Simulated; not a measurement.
# AuCu3-type LaIn3

Level of theory: DFT, PBE, scalar-relativistic, no spin polarisation; plane waves to 420 eV with PAW datasets, 8×8×8 k-mesh, Gaussian smearing of 0.05 eV. The datasets are the program's generated set soft_2.

```cif
data_structure
_symmetry_space_group_name_H-M 'P 1'
_symmetry_Int_Tables_number 1
_cell_length_a 4.7961
_cell_length_b 4.7961
_cell_length_c 4.7961
_cell_angle_alpha 90.000
_cell_angle_beta 90.000
_cell_angle_gamma 90.000
_cell_volume 110.33
loop_
_atom_site_label
_atom_site_type_symbol
_atom_site_fract_x
_atom_site_fract_y
_atom_site_fract_z
_atom_site_occupancy
La1 La 0.00000 0.00000 0.00000 1
In1 In 0.00000 0.50000 0.50000 1
In2 In 0.50000 0.50000 0.00000 1
In3 In 0.50000 0.00000 0.50000 1
```

This is a trial structure made by placing the elements on a prototype's sites, so it needn't be the stable form.

The cell above was scaled in volume, its shape and atoms being fixed by the lattice's symmetry. Energies are counted from the cell above.

The cell is relaxed to zero pressure at this level.

```
V (Å³/atom)  ΔE (meV/atom)  P from the stress (GPa)
     26.064          14.83                     3.27
     26.478           7.63                     2.28
     27.030           1.85                     1.07
     27.581           0.00                     0.00
     28.133           1.69                    -0.96
     28.685           6.52                    -1.82
     29.512          18.91                    -2.92
     30.339          36.56                    -3.85
```

Do the energies and the pressures agree? Compare −ΔE/ΔV between neighbouring points (1 meV/Å³ = 0.1602 GPa) with the mean of their pressures.

| interval (Å³/atom) | −ΔE/ΔV (GPa) | mean P (GPa) |
| --- | --- | --- |
| 26.06 to 26.48 | 2.8 | 2.8 |
| 26.48 to 27.03 | 1.7 | 1.7 |
| 27.03 to 27.58 | 0.5 | 0.5 |
| 27.58 to 28.13 | -0.5 | -0.5 |
| 28.13 to 28.68 | -1.4 | -1.4 |
| 28.68 to 29.51 | -2.4 | -2.4 |
| 29.51 to 30.34 | -3.4 | -3.4 |
They differ by 0.03 GPa at most.

What do the two routes give for V0, B0 and B0′?

A third-order Birch–Murnaghan fit of the energies: V0 = 27.58 Å³/atom, B0 = 51 GPa, B0′ = 4.8. A polynomial of P in ln V, with B = −dP/d ln V at P = 0: V0 = 27.58 Å³/atom, B0 = 51 GPa, B0′ = 4.7.

B0·V0 = 51.1 GPa × 27.58 Å³ = 8.79 eV/atom sets the scale: near the minimum ΔE ≈ ½ B0 V0 x², with x = V/V0 − 1, and a pressure of 0.5 GPa squeezes the volume by about 1 %. At the ends of the curve: x = −5.5 % predicts 13.3 meV/atom and the run gives 14.8; x = +10.0 % predicts 43.9 meV/atom and the run gives 36.6. The curve is steeper than the parabola on the compressed side and flatter on the expanded side: the bulk modulus rises with pressure.

Scalar-relativistic only: spin–orbit splittings of the heavy atoms' levels are missing. The run is a metal.

Run times: 8 of the runs behind this (PBE single point; inputs of 4 atoms) took 3.4 to 27 s of wall time each (median 4.1 s), on 2 threads of Arm Neoverse V1. Launch command: `dft run input.yaml --threads 2 --pin off --max-ram 2662MiB --backend cpu --events-out ev --progress --plain --runs-dir out`. The hosts were shared, so the times are rough. The program was a development build.
